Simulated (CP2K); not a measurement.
# AgRhO2 at PBE/SZV: moving one setting at a time

Aim: start from a run with usual settings and see what each changed setting does to the results.

Computed with CP2K 2026.2 (PBE/SZV, atoms fixed, no spin polarisation, unless a step's input says otherwise).

### Step 1. The structure to begin with

Symmetry: R-3m, No. 166, trigonal system. The conventional cell has a = 3.074 Å, b = 3.074 Å, c = 18.686 Å, α = 90.00°, β = 90.00°, γ = 120.00°. Around Ag (site symmetry -3m) lie 2 O at 2.10 Å. Rh (site symmetry -3m) has 6 O at 2.04 Å as nearest neighbours. O (site symmetry 3m) is surrounded by 3 Rh at 2.04 Å and 1 Ag at 2.10 Å.

Coordinates:

```cif
data_structure
_symmetry_space_group_name_H-M 'R-3m:H'
_symmetry_Int_Tables_number 166
_cell_length_a 3.0745
_cell_length_b 3.0745
_cell_length_c 18.6862
_cell_angle_alpha 90.000
_cell_angle_beta 90.000
_cell_angle_gamma 120.000
_cell_volume 152.97
loop_
_atom_site_label
_atom_site_type_symbol
_atom_site_symmetry_multiplicity
_atom_site_Wyckoff_symbol
_atom_site_fract_x
_atom_site_fract_y
_atom_site_fract_z
_atom_site_occupancy
Ag1 Ag 3 a 0.00000 0.00000 0.00000 1
Rh1 Rh 3 b 0.33333 0.66667 0.16667 1
O1 O 6 c 0.66667 0.33333 0.22075 1
```

The structure type (delafossite (3R)) is imposed and need not be the compound's stable one.

### Step 2. The reference run

A small atomic basis brings errors of its own in gap and pressure, and the grid adds noise to the pressure.

Contents of run.inp:

```
&GLOBAL
 PROJECT run
 RUN_TYPE ENERGY_FORCE
 PRINT_LEVEL LOW
&END GLOBAL
&FORCE_EVAL
 METHOD QS
 STRESS_TENSOR ANALYTICAL
 &DFT
  BASIS_SET_FILE_NAME BASIS_MOLOPT
  POTENTIAL_FILE_NAME GTH_POTENTIALS
  &QS
   EXTRAPOLATION USE_GUESS
  &END QS
  &MGRID
   CUTOFF 500
   REL_CUTOFF 50
  &END MGRID
  &XC
   &XC_FUNCTIONAL PBE
   &END XC_FUNCTIONAL
  &END XC
  &KPOINTS
   SCHEME MONKHORST-PACK 5 5 5
   SYMMETRY F
   FULL_GRID F
  &END KPOINTS
  &SCF
   ADDED_MOS 10
   EPS_SCF 1e-6
   MAX_SCF 80
   &DIAGONALIZATION
   &END DIAGONALIZATION
   &MIXING
    METHOD BROYDEN_MIXING
    ALPHA 0.3
   &END MIXING
   &SMEAR
    METHOD FERMI_DIRAC
    ELECTRONIC_TEMPERATURE [K] 232
   &END SMEAR
   &PRINT
    &ITERATION_INFO
    &END ITERATION_INFO
   &END PRINT
  &END SCF
  &PRINT
   &BAND_STRUCTURE
    FILE_NAME bands.bs
    ADDED_MOS 6
    &KPOINT_SET
     UNITS B_VECTOR
     SPECIAL_POINT 0.00000000 0.00000000 0.00000000
     NPOINTS 0
    &END KPOINT_SET
    &KPOINT_SET
     UNITS B_VECTOR
     SPECIAL_POINT 0.50000000 0.50000000 0.50000000
     NPOINTS 0
    &END KPOINT_SET
    &KPOINT_SET
     UNITS B_VECTOR
     SPECIAL_POINT 0.81979803 0.18020197 0.50000000
     NPOINTS 0
    &END KPOINT_SET
    &KPOINT_SET
     UNITS B_VECTOR
     SPECIAL_POINT 0.50000000 -0.18020197 0.18020197
     NPOINTS 0
    &END KPOINT_SET
    &KPOINT_SET
     UNITS B_VECTOR
     SPECIAL_POINT 0.50000000 0.00000000 0.00000000
     NPOINTS 0
    &END KPOINT_SET
    &KPOINT_SET
     UNITS B_VECTOR
     SPECIAL_POINT 0.34010098 -0.34010098 0.00000000
     NPOINTS 0
    &END KPOINT_SET
    &KPOINT_SET
     UNITS B_VECTOR
     SPECIAL_POINT 0.65989902 0.00000000 0.34010098
     NPOINTS 0
    &END KPOINT_SET
    &KPOINT_SET
     UNITS B_VECTOR
     SPECIAL_POINT 0.50000000 0.00000000 0.50000000
     NPOINTS 0
    &END KPOINT_SET
    &KPOINT_SET
     UNITS B_VECTOR
     SPECIAL_POINT -0.01041700 0.35416700 -0.36979200
     NPOINTS 0
    &END KPOINT_SET
    &KPOINT_SET
     UNITS B_VECTOR
     SPECIAL_POINT 0.09635400 0.41406200 0.41406200
     NPOINTS 0
    &END KPOINT_SET
    &KPOINT_SET
     UNITS B_VECTOR
     SPECIAL_POINT 0.10000000 0.40000000 0.40000000
     NPOINTS 0
    &END KPOINT_SET
   &END BAND_STRUCTURE
  &END PRINT
 &END DFT
 &SUBSYS
  &CELL
   A 6.47672925 0.00000000 0.00000000
   B 5.74701071 2.98661844 0.00000000
   C 5.74701071 1.40416339 2.63594667
  &END CELL
  &COORD
   SCALED
   Ag -0.00000000 -0.00000000 -0.00000000
   Rh 0.50000000 0.50000000 0.50000000
   O 0.11257941 0.11257941 0.11257941
   O 0.88742059 0.88742059 0.88742059
  &END COORD
  &KIND Ag
   BASIS_SET SZV-MOLOPT-SR-GTH
   POTENTIAL GTH-PBE
  &END KIND
  &KIND Rh
   BASIS_SET SZV-MOLOPT-SR-GTH
   POTENTIAL GTH-PBE
  &END KIND
  &KIND O
   BASIS_SET SZV-MOLOPT-SR-GTH
   POTENTIAL GTH-PBE
  &END KIND
 &END SUBSYS
 &PRINT
  &STRESS_TENSOR
  &END STRESS_TENSOR
  &FORCES
  &END FORCES
 &END PRINT
&END FORCE_EVAL
```

Run with:

```sh
cp2k.psmp -i run.inp
```

The program printed, cut to the lines that bear on the results:

```text
[...]
 CP2K| version string:                                       CP2K version 2026.2
[...]
                             - Atoms:                                          4
[...]
                             - Spherical basis functions:                     27
[...]
 Number of electrons:                                                         40
[...]
     1 NoMix/Diag. 0.30E+00    1.3     0.87018301      -179.6454255938 -1.80E+02
[...]
    14 Broy./Diag. 0.30E+00    2.2     0.00000076      -179.3050414720 -1.48E-06
  *** SCF run converged in    14 steps ***
[...]
  Overlap energy of the core charge distribution:               0.00000000488822
  Self energy of the core charge distribution:               -337.04377742808737
  Core Hamiltonian energy:                                     90.39165124739267
  Hartree energy:                                              91.63672027955649
  Exchange-correlation energy:                                -24.28963557575593
  Electronic entropic energy:                                  -0.00000000000000
  Fermi energy:                                                 0.34719709359940
  Total energy:                                              -179.30504147200594
  Total energy (extrapolated to T->0):                       -179.30504147200594
[...]
 ENERGY| Total FORCE_EVAL ( QS ) energy [hartree]           -179.305040372749772
 FORCES| Atomic forces [hartree/bohr]
 FORCES|   Atom     x               y               z               |f|
 FORCES|      1 -4.72954052E-07 -1.05343692E-07  1.78295129E-08   4.84871860E-07
 FORCES|      2  2.45249742E-07  3.85933486E-08  4.46958728E-08   2.52259001E-07
 FORCES|      3 -9.20202737E-03 -2.24833447E-03 -1.34965052E-03   9.56837876E-03
 FORCES|      4  9.20225363E-03  2.24840087E-03  1.34958778E-03   9.56860312E-03
 FORCES| Sum    -1.43541744E-09 -3.50810022E-10 -2.11134826E-10
 FORCES| Total atomic force                                       1.49267170E-09
 STRESS| Analytical stress tensor [bar]
 STRESS|                        x                   y                   z
 STRESS|      x        1.41947935745E+05  -3.61378846415E+03  -2.17060959594E+03
 STRESS|      y       -3.61378846415E+03   1.55854831847E+05  -5.28482660264E+02
 STRESS|      z       -2.17060959594E+03  -5.28482660264E+02   1.56418743723E+05
 STRESS| 1/3 Trace                                             1.51407170438E+05
 STRESS| Determinant                                           3.45766936076E+15
[...]
```

Run time: 35 s. Hardware: 2 threads of Arm Neoverse V1, shared host; peak memory 0.54 GiB.

Gap 0.70 eV; pressure 15.1 GPa.

### Step 3. Change: CUTOFF = 1000

Edit run.inp of step 2 so:

```diff
@@ -15,3 +15,3 @@
   &MGRID
-   CUTOFF 500
+   CUTOFF 1000
    REL_CUTOFF 50
```

Run with:

```sh
cp2k.psmp -i run.inp
```

The program printed, cut to the lines that bear on the results:

```text
[...]
 CP2K| version string:                                       CP2K version 2026.2
[...]
                             - Atoms:                                          4
[...]
                             - Spherical basis functions:                     27
[...]
 Number of electrons:                                                         40
[...]
     1 NoMix/Diag. 0.30E+00    2.2     0.87019540      -179.6454600433 -1.80E+02
[...]
    14 Broy./Diag. 0.30E+00    3.6     0.00000077      -179.3050794789 -1.49E-06
  *** SCF run converged in    14 steps ***
[...]
  Overlap energy of the core charge distribution:               0.00000000488822
  Self energy of the core charge distribution:               -337.04377742808737
  Core Hamiltonian energy:                                     90.39169456912884
  Hartree energy:                                              91.63668503378024
  Exchange-correlation energy:                                -24.28968165856641
  Electronic entropic energy:                                  -0.00000000000000
  Fermi energy:                                                 0.34719490583852
  Total energy:                                              -179.30507947885653
  Total energy (extrapolated to T->0):                       -179.30507947885653
[...]
 ENERGY| Total FORCE_EVAL ( QS ) energy [hartree]           -179.305078379834470
 FORCES| Atomic forces [hartree/bohr]
 FORCES|   Atom     x               y               z               |f|
 FORCES|      1 -4.73006390E-07 -1.05355313E-07  1.78320127E-08   4.84925528E-07
 FORCES|      2  2.45231255E-07  3.85950560E-08  4.46932341E-08   2.52240821E-07
 FORCES|      3 -8.28797089E-03 -2.02500367E-03 -1.21557685E-03   8.61793063E-03
 FORCES|      4  8.28819864E-03  2.02507042E-03  1.21551432E-03   8.61815653E-03
 FORCES| Sum    -2.31369923E-11 -4.64926275E-12 -4.28695339E-12
 FORCES| Total atomic force                                       2.39857046E-11
[...]
```

Wall time 56 s (2 threads of Arm Neoverse V1, shared host); peak memory 1.2 GiB.

Against the reference run the gap moves by 0.00 eV and the energy by -0.3 meV/atom.

### Step 4. Change: ELECTRONIC_TEMPERATURE = 3000

Edit run.inp of step 3 so:

```diff
@@ -15,3 +15,3 @@
   &MGRID
-   CUTOFF 1000
+   CUTOFF 500
    REL_CUTOFF 50
@@ -39,3 +39,3 @@
     METHOD FERMI_DIRAC
-    ELECTRONIC_TEMPERATURE [K] 232
+    ELECTRONIC_TEMPERATURE [K] 3000
    &END SMEAR
```

Run with:

```sh
cp2k.psmp -i run.inp
```

The program printed, cut to the lines that bear on the results:

```text
[...]
 CP2K| version string:                                       CP2K version 2026.2
[...]
                             - Atoms:                                          4
[...]
                             - Spherical basis functions:                     27
[...]
 Number of electrons:                                                         40
[...]
     1 NoMix/Diag. 0.30E+00    1.3     0.86971189      -179.6454255938 -1.80E+02
[...]
    13 Broy./Diag. 0.30E+00    2.2     0.00000073      -179.3060731535 -5.78E-06
  *** SCF run converged in    13 steps ***
[...]
  Overlap energy of the core charge distribution:               0.00000000488822
  Self energy of the core charge distribution:               -337.04377742808737
  Core Hamiltonian energy:                                     90.38462558762319
  Hartree energy:                                              91.64418855874338
  Exchange-correlation energy:                                -24.28662436427414
  Electronic entropic energy:                                  -0.00448551250132
  Fermi energy:                                                 0.34926018206277
  Total energy:                                              -179.30607315348743
  Total energy (extrapolated to T->0):                       -179.30383039723677
[...]
 ENERGY| Total FORCE_EVAL ( QS ) energy [hartree]           -179.306074353687137
 FORCES| Atomic forces [hartree/bohr]
 FORCES|   Atom     x               y               z               |f|
 FORCES|      1 -4.68550997E-07 -1.04465850E-07  1.48820715E-08   4.80285984E-07
 FORCES|      2  2.41919660E-07  3.80907774E-08  4.38771486E-08   2.48799585E-07
 FORCES|      3 -9.03324344E-03 -2.20709778E-03 -1.32489624E-03   9.39287590E-03
 FORCES|      4  9.03346860E-03  2.20716379E-03  1.32483726E-03   9.39309963E-03
 FORCES| Sum    -1.47254265E-09 -3.59549259E-10 -2.16679852E-10
 FORCES| Total atomic force                                       1.53121118E-09
[...]
```

Run time: 33 s. Hardware: 2 threads of Arm Neoverse V1, shared host; peak memory 0.55 GiB.

Against the reference run the gap moves by +0.01 eV and the energy by -7.0 meV/atom. At a high electronic temperature the free energy holds a large −TS term.

### Step 5. Change: XC_FUNCTIONAL = BP

Edit run.inp of step 4 so:

```diff
@@ -19,3 +19,3 @@
   &XC
-   &XC_FUNCTIONAL PBE
+   &XC_FUNCTIONAL BP
    &END XC_FUNCTIONAL
@@ -39,3 +39,3 @@
     METHOD FERMI_DIRAC
-    ELECTRONIC_TEMPERATURE [K] 3000
+    ELECTRONIC_TEMPERATURE [K] 232
    &END SMEAR
```

Run with:

```sh
cp2k.psmp -i run.inp
```

The program printed, cut to the lines that bear on the results:

```text
[...]
 CP2K| version string:                                       CP2K version 2026.2
[...]
                             - Atoms:                                          4
[...]
                             - Spherical basis functions:                     27
[...]
 Number of electrons:                                                         40
[...]
     1 NoMix/Diag. 0.30E+00    1.3     0.87047057      -179.8292774173 -1.80E+02
[...]
    14 Broy./Diag. 0.30E+00    2.2     0.00000074      -179.4907653043 -1.67E-06
  *** SCF run converged in    14 steps ***
[...]
  Overlap energy of the core charge distribution:               0.00000000488822
  Self energy of the core charge distribution:               -337.04377742808737
  Core Hamiltonian energy:                                     90.39286432477977
  Hartree energy:                                              91.63592881043064
  Exchange-correlation energy:                                -24.47578101632843
  Electronic entropic energy:                                  -0.00000000000000
  Fermi energy:                                                 0.34220312873196
  Total energy:                                              -179.49076530431719
  Total energy (extrapolated to T->0):                       -179.49076530431719
[...]
 ENERGY| Total FORCE_EVAL ( QS ) energy [hartree]           -179.490764255306175
 FORCES| Atomic forces [hartree/bohr]
 FORCES|   Atom     x               y               z               |f|
 FORCES|      1 -4.74325015E-07 -1.05672729E-07  1.76265796E-08   4.86273217E-07
 FORCES|      2  2.44700572E-07  3.84820990E-08  4.46680039E-08   2.51703143E-07
 FORCES|      3 -7.89816783E-03 -1.92976287E-03 -1.15840066E-03   8.21260810E-03
 FORCES|      4  7.89839792E-03  1.92983018E-03  1.15833845E-03   8.21283643E-03
 FORCES| Sum     4.66537491E-10  1.18834914E-10  9.11803033E-11
 FORCES| Total atomic force                                       4.89992668E-10
[...]
```

It took 34 s on 2 threads of Arm Neoverse V1, shared host; peak memory 0.56 GiB.

Totals of another method or basis aren't compared here.

### Step 6. Change: KPOINTS = 4x4x4

Edit run.inp of step 5 so:

```diff
@@ -19,3 +19,3 @@
   &XC
-   &XC_FUNCTIONAL BP
+   &XC_FUNCTIONAL PBE
    &END XC_FUNCTIONAL
@@ -23,3 +23,3 @@
   &KPOINTS
-   SCHEME MONKHORST-PACK 5 5 5
+   SCHEME MONKHORST-PACK 4 4 4
    SYMMETRY F
```

Run with:

```sh
cp2k.psmp -i run.inp
```

The program printed, cut to the lines that bear on the results:

```text
[...]
 CP2K| version string:                                       CP2K version 2026.2
[...]
                             - Atoms:                                          4
[...]
                             - Spherical basis functions:                     27
[...]
 Number of electrons:                                                         40
[...]
     1 NoMix/Diag. 0.30E+00    1.2     2.07189238      -179.6454255938 -1.80E+02
[...]
    14 Broy./Diag. 0.30E+00    2.2     0.00000067      -179.3049420821 -1.91E-06
  *** SCF run converged in    14 steps ***
[...]
  Overlap energy of the core charge distribution:               0.00000000488822
  Self energy of the core charge distribution:               -337.04377742808737
  Core Hamiltonian energy:                                     90.39745415314060
  Hartree energy:                                              91.63209885966282
  Exchange-correlation energy:                                -24.29071767171406
  Electronic entropic energy:                                  -0.00000000000000
  Fermi energy:                                                 0.34325705764978
  Total energy:                                              -179.30494208210985
  Total energy (extrapolated to T->0):                       -179.30494208210985
[...]
 ENERGY| Total FORCE_EVAL ( QS ) energy [hartree]           -179.304941901263874
 FORCES| Atomic forces [hartree/bohr]
 FORCES|   Atom     x               y               z               |f|
 FORCES|      1 -4.70952080E-07 -1.04359347E-07  1.93626025E-08   4.82764586E-07
 FORCES|      2  2.20904337E-07  3.51342036E-08  3.96160639E-08   2.27161993E-07
 FORCES|      3 -7.61299812E-03 -1.85999519E-03 -1.11653821E-03   7.91605837E-03
 FORCES|      4  7.61324643E-03  1.86006399E-03  1.11647897E-03   7.91630498E-03
 FORCES| Sum    -1.74441988E-09 -4.24613309E-10 -2.57305133E-10
 FORCES| Total atomic force                                       1.81369874E-09
[...]
```

Wall time 34 s (2 threads of Arm Neoverse V1, shared host); peak memory 0.55 GiB.

Against the reference run the gap moves by 0.00 eV and the energy by +0.7 meV/atom.

### Step 7. Change: KPOINTS = 3x3x3

Edit run.inp of step 6 so:

```diff
@@ -23,3 +23,3 @@
   &KPOINTS
-   SCHEME MONKHORST-PACK 4 4 4
+   SCHEME MONKHORST-PACK 3 3 3
    SYMMETRY F
```

Run with:

```sh
cp2k.psmp -i run.inp
```

The program printed, cut to the lines that bear on the results:

```text
[...]
 CP2K| version string:                                       CP2K version 2026.2
[...]
                             - Atoms:                                          4
[...]
                             - Spherical basis functions:                     27
[...]
 Number of electrons:                                                         40
[...]
     1 NoMix/Diag. 0.30E+00    1.2     2.07108193      -179.6454255938 -1.80E+02
[...]
    14 Broy./Diag. 0.30E+00    2.1     0.00000088      -179.3037972414 -1.34E-06
  *** SCF run converged in    14 steps ***
[...]
  Overlap energy of the core charge distribution:               0.00000000488822
  Self energy of the core charge distribution:               -337.04377742808737
  Core Hamiltonian energy:                                     90.35081324662477
  Hartree energy:                                              91.67065584561215
  Exchange-correlation energy:                                -24.28148891039892
  Electronic entropic energy:                                  -0.00000000001406
  Fermi energy:                                                 0.33903526571000
  Total energy:                                              -179.30379724137524
  Total energy (extrapolated to T->0):                       -179.30379724136822
[...]
 ENERGY| Total FORCE_EVAL ( QS ) energy [hartree]           -179.303796511748374
 FORCES| Atomic forces [hartree/bohr]
 FORCES|   Atom     x               y               z               |f|
 FORCES|      1 -6.43198326E-07 -1.65006649E-07  3.48166385E-08   6.64938703E-07
 FORCES|      2  2.90677143E-07  8.57057631E-08  4.03317266E-08   3.05720996E-07
 FORCES|      3 -1.37276900E-02 -3.35424113E-03 -2.01374593E-03   1.42742978E-02
 FORCES|      4  1.37280419E-02  3.35432028E-03  2.01367069E-03   1.42746442E-02
 FORCES| Sum    -6.24054980E-10 -1.51081809E-10 -9.21195854E-11
 FORCES| Total atomic force                                       6.48657343E-10
[...]
```

It took 34 s on 2 threads of Arm Neoverse V1, shared host; peak memory 0.55 GiB.

Against the reference run the gap moves by +0.01 eV and the energy by +8.5 meV/atom.

### Step 8. Change: CUTOFF = 60

Edit run.inp of step 7 so:

```diff
@@ -15,3 +15,3 @@
   &MGRID
-   CUTOFF 500
+   CUTOFF 60
    REL_CUTOFF 50
@@ -23,3 +23,3 @@
   &KPOINTS
-   SCHEME MONKHORST-PACK 3 3 3
+   SCHEME MONKHORST-PACK 5 5 5
    SYMMETRY F
```

Run with:

```sh
cp2k.psmp -i run.inp
```

The program printed, cut to the lines that bear on the results:

```text
[...]
 CP2K| version string:                                       CP2K version 2026.2
[...]
                             - Atoms:                                          4
[...]
                             - Spherical basis functions:                     27
[...]
 Number of electrons:                                                         40
[...]
     1 NoMix/Diag. 0.30E+00    0.7     0.86319975      -179.6657415246 -1.80E+02
[...]
    14 Broy./Diag. 0.30E+00    2.0     0.00000065      -179.3198225633 -7.96E-06
  *** SCF run converged in    14 steps ***
[...]
  Overlap energy of the core charge distribution:               0.00000000488822
  Self energy of the core charge distribution:               -337.04377742808737
  Core Hamiltonian energy:                                     90.48138203930664
  Hartree energy:                                              91.67816835035798
  Exchange-correlation energy:                                -24.43559552980783
  Electronic entropic energy:                                  -0.00000000000001
  Fermi energy:                                                 0.34316098766140
  Total energy:                                              -179.31982256334240
  Total energy (extrapolated to T->0):                       -179.31982256334240
[...]
 ENERGY| Total FORCE_EVAL ( QS ) energy [hartree]           -179.319821987895068
 FORCES| Atomic forces [hartree/bohr]
 FORCES|   Atom     x               y               z               |f|
 FORCES|      1 -4.89198834E-07 -1.09352243E-07  1.52329762E-08   5.01503197E-07
 FORCES|      2  2.42307857E-07  4.13898774E-08  4.22479553E-08   2.49421549E-07
 FORCES|      3 -3.42181393E+00 -8.36049561E-01 -5.01910989E-01   3.55804779E+00
 FORCES|      4  3.42181382E+00  8.36049541E-01  5.01910879E-01   3.55804766E+00
 FORCES| Sum    -3.61049772E-07 -8.81746302E-08 -5.29342640E-08
 FORCES| Total atomic force                                       3.75411427E-07
[...]
```

Run time: 23 s. Hardware: 2 threads of Arm Neoverse V1, shared host; peak memory 0.18 GiB.

Against the reference run the gap moves by -0.10 eV and the energy by -100.6 meV/atom. The forces reach 176.0 eV/Å, against 0.47 before, so the run is unsound even where the gap looks unmoved.

### Step 9. What moved

| change | ends | gap (eV) | energy (meV/atom) | pressure (GPa) | time |
| --- | --- | --- | --- | --- | --- |
| none | converged | 0.70 | 0 | 15.1 | 35 s |
| CUTOFF = 1000 | converged | 0.00 | -0.3 | 0.0 | 56 s |
| ELECTRONIC_TEMPERATURE = 3000 | converged | +0.01 | -7.0 | +0.5 | 33 s |
| XC_FUNCTIONAL = BP | converged | +0.03 | – | +0.1 | 34 s |
| KPOINTS = 4x4x4 | converged | 0.00 | +0.7 | +0.3 | 34 s |
| KPOINTS = 3x3x3 | converged | +0.01 | +8.5 | -1.0 | 34 s |
| CUTOFF = 60 | converged | -0.10 | -100.6 | -24.0 | 23 s |

The first row holds values, the others changes from it. Keys are the program's: temperature in eV (tblite) or K (CP2K), cutoffs in Ry, CUTOFP in Å. Among the numerical settings, CUTOFF = 60 moves the energy most (-100.6 meV/atom). The changed runs test settings; they are no properties of the crystal.
